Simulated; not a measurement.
# CoAs2 in the CdI2-type structure

Level of theory: DFT, PBEsol, scalar-relativistic, collinear spin; plane waves to 420 eV with PAW datasets, Γ-centred 12×12×6 mesh, 0.05 eV Gaussian smearing; PAW files: the program's generated set soft_2.

```cif
data_structure
_symmetry_space_group_name_H-M 'P-3m1'
_symmetry_Int_Tables_number 164
_cell_length_a 3.2408
_cell_length_b 3.2408
_cell_length_c 5.0071
_cell_angle_alpha 90.000
_cell_angle_beta 90.000
_cell_angle_gamma 120.000
_cell_volume 45.54
loop_
_atom_site_label
_atom_site_type_symbol
_atom_site_symmetry_multiplicity
_atom_site_Wyckoff_symbol
_atom_site_fract_x
_atom_site_fract_y
_atom_site_fract_z
_atom_site_occupancy
Co1 Co 1 a 0.00000 0.00000 0.00000 1
As1 As 2 d 0.33333 0.66667 0.28286 1
```

The start was a prototype's sites filled with these elements. The Crystallography Open Database lists the compound in space group P21/c, so this is a trial structure.

Magnetic state: non-magnetic, site spin moments none.

Question: Which orbitals carry the states at the Fermi level, and how many states are there?

Answer: Within 0.1 eV of it: Co 3d 50 %, As 4p 43 % (shares among the projected shells). The density of states at the Fermi level is about 1.8 states/eV per cell, averaged over 0.3 eV.

Density of states (tetrahedra, averaged over 0.4 eV; states/eV per cell of 3 atoms; energy in eV from the Fermi level):

```json
{"E (eV)": "-6.45", "DOS": "0.36"}
{"E (eV)": "-6.05", "DOS": "1.07"}
{"E (eV)": "-5.65", "DOS": "1.75"}
{"E (eV)": "-5.25", "DOS": "1.83"}
{"E (eV)": "-4.85", "DOS": "1.31"}
{"E (eV)": "-4.45", "DOS": "1.32"}
{"E (eV)": "-4.05", "DOS": "1.19"}
{"E (eV)": "-3.65", "DOS": "1.05"}
{"E (eV)": "-3.25", "DOS": "1.71"}
{"E (eV)": "-2.85", "DOS": "4.69"}
{"E (eV)": "-2.45", "DOS": "3.80"}
{"E (eV)": "-2.05", "DOS": "2.96"}
{"E (eV)": "-1.65", "DOS": "3.84"}
{"E (eV)": "-1.25", "DOS": "2.72"}
{"E (eV)": "-0.85", "DOS": "3.18"}
{"E (eV)": "-0.45", "DOS": "3.42"}
{"E (eV)": "-0.05", "DOS": "1.84"}
{"E (eV)": "0.35", "DOS": "1.51"}
{"E (eV)": "0.75", "DOS": "1.69"}
{"E (eV)": "1.15", "DOS": "1.33"}
{"E (eV)": "1.55", "DOS": "1.35"}
{"E (eV)": "1.95", "DOS": "1.52"}
{"E (eV)": "2.35", "DOS": "1.80"}
{"E (eV)": "2.75", "DOS": "1.45"}
{"E (eV)": "3.15", "DOS": "1.48"}
{"E (eV)": "3.55", "DOS": "1.46"}
{"E (eV)": "3.95", "DOS": "1.47"}
```

The calculation's cell holds 47 valence electrons, an odd number. Without magnetic order each band takes two, so one stays part-filled and the crystal must be a metal. (Only strong correlation, outside this picture, could make a Mott insulator of it.)

The starting moments died out; a magnetic state reached from other starts isn't excluded.

The run behind this (3 atoms in its input, 2 SCF iterations) took 26 s of wall time on 4 threads (processor not recorded). Command: `dft run input.yaml --threads 4 --pin off --max-ram 4096MiB --backend cpu --events-out ev --progress --plain --runs-dir out`. The program was a development build.
